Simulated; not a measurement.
Method: DFT PBE, scalar-relativistic, plane waves, PAW. All cells share a 420 eV cutoff and Γ-centred k meshes spaced at most about 0.3 Å⁻¹ (about 0.25 or finer for metals, 2π included). No spin polarisation.

Each guess is relaxed in cell and atoms at zero pressure, on a coarse mesh first where it starts far from rest and then on a converged one. The steps can't lower the symmetry of the start, but it can rise. Energies are static (0 K, no zero-point motion).

Two unrelaxed guesses for Sn2Te3Se:

A.

```
Sn Te Se
1.0
     4.79364    0.00000    0.00000
    -2.39682    4.15142    0.00000
     0.00000    0.00000   10.09534
Sn Te Se
2 3 1
Cartesian
  0.0000 2.7676 2.4859
  0.0000 2.7676 7.6095
  2.3968 1.3838 5.0477
  0.0000 0.0000 0.0000
  0.0000 0.0000 5.0477
  2.3968 1.3838 0.0000
```

B.

```
Sn Te Se
1.0
     6.87054    0.00000    0.00000
    -3.43527    5.95006    0.00000
     0.00000    0.00000    5.23736
Sn Te Se
2 3 1
Direct
  0.33333 0.66667 0.50000
  0.66667 0.33333 0.50000
  0.50000 0.00000 0.50000
  0.00000 0.50000 0.50000
  0.50000 0.50000 0.50000
  0.00000 0.00000 0.50000
```

Question: Do they relax into the same structure? If not, which is lower?

Answer: No. A ends lower, by 80 meV/atom. A: P-6m2 at 33.5 Å³/atom → P-6m2 at 29.5 Å³/atom; B: P6/mmm at 35.7 Å³/atom → P6/mmm at 45.3 Å³/atom. The shortest distance is 3.02 Å (Te–Se and Te–Te) in the end of A and 2.95 Å (Sn–Te) in the end of B. The end of A holds Te–Te nets (shortest 3.02 Å); the end of B holds Te–Te chains (shortest 3.01 Å). End of A. Conventional cell: a = 5.227 Å, c = 7.474 Å. Sn has 1 Sn at 3.38 Å, 3 Se at 3.46 Å, 9 Te at 3.46–3.65 Å and 1 Sn at 4.09 Å; around Te on its first site lie 3 Te at 3.02 Å, 6 Sn at 3.65 Å and 2 Se at 3.74 Å; Se is surrounded by 3 Te at 3.02 Å, 6 Sn at 3.46 Å and 2 Te at 3.74 Å; 2 more sites not described. End of B. Conventional cell: a = 10.210 Å, c = 3.008 Å. Around Sn lie 3 Te at 2.95 Å and 2 Sn at 3.01 Å; around Te lie 2 Sn at 2.95 Å and 2 Te at 3.01 Å; around Se lie 2 Se at 3.01 Å.

Ends held by symmetry can be saddle points. Neither end is the lowest form computed: that has space group P-3m1 (No. 164) and lies 274 meV/atom below the better end. Even the lowest of the cells shown lies +0.20 eV/atom against the elements. Spin–orbit coupling, which can matter for Te, is left out. Some types were kept out of the candidates beforehand, so the set may lack a known form.
